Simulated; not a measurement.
Cd2TeSe, ordered on the zincblende lattice (P-4m2) with 4 atoms a cell, relaxed with r2SCAN. It is tetragonal, P-4m2 (No. 115); conventional cell a = 4.496 Å, c = 6.323 Å, 31.95 Å³ an atom. Se is surrounded by 4 Cd at 2.68 Å; Cd is surrounded by 2 Se at 2.68 Å and 2 Te at 2.81 Å; Te is surrounded by 4 Cd at 2.81 Å.

```
CELL_PARAMETERS angstrom
4.49609 0.00000 0.00000
0.00000 4.49609 0.00000
0.00000 0.00000 6.32285
ATOMIC_POSITIONS crystal
Se 0.00000 0.00000 0.00000
Cd 0.00000 0.50000 0.76783
Te 0.50000 0.50000 0.50000
Cd 0.50000 0.00000 0.23217
```

The questions ask for values computed with a plane-wave code on this geometry. Simulation only: non-magnetic, and no claim that this is the phase found in nature.

(1) Is there a gap with r2SCAN, and of what kind?

(2) What does PBE+SOC give for the gap (6×6×4 mesh)?

(3) How does the gap change from r2SCAN to PBE0 (4×4×4)?

(4) Order these levels by the gap that they give, smallest first.
A. PBE
B. PBE0
C. HSE06
D. r2SCAN

(5) Roughly how does the cost of the HSE06 run (4×4×4) compare with r2SCAN's (6×6×4)?

## Answers

(1) With r2SCAN the gap is 0.92 eV and direct, at Γ.

(2) With PBE+SOC the gap is 0.24 eV and direct, at Γ. Spin-orbit coupling itself accounts for -0.22 eV. The gap differs by -0.68 eV from r2SCAN's.

(3) PBE0 gives a direct gap of 1.93 eV at Γ. The gap differs by +1.01 eV from r2SCAN's.

(4) A (0.46 eV), D (0.92 eV), C (1.32 eV), B (1.93 eV).

(5) About 11 times as much (4 core-minutes against 20 core-seconds, on a shared machine).

Only the levels marked +SOC include spin-orbit coupling.

The meshes of the hybrids are coarse, so their gaps aren't converged to the digits shown.
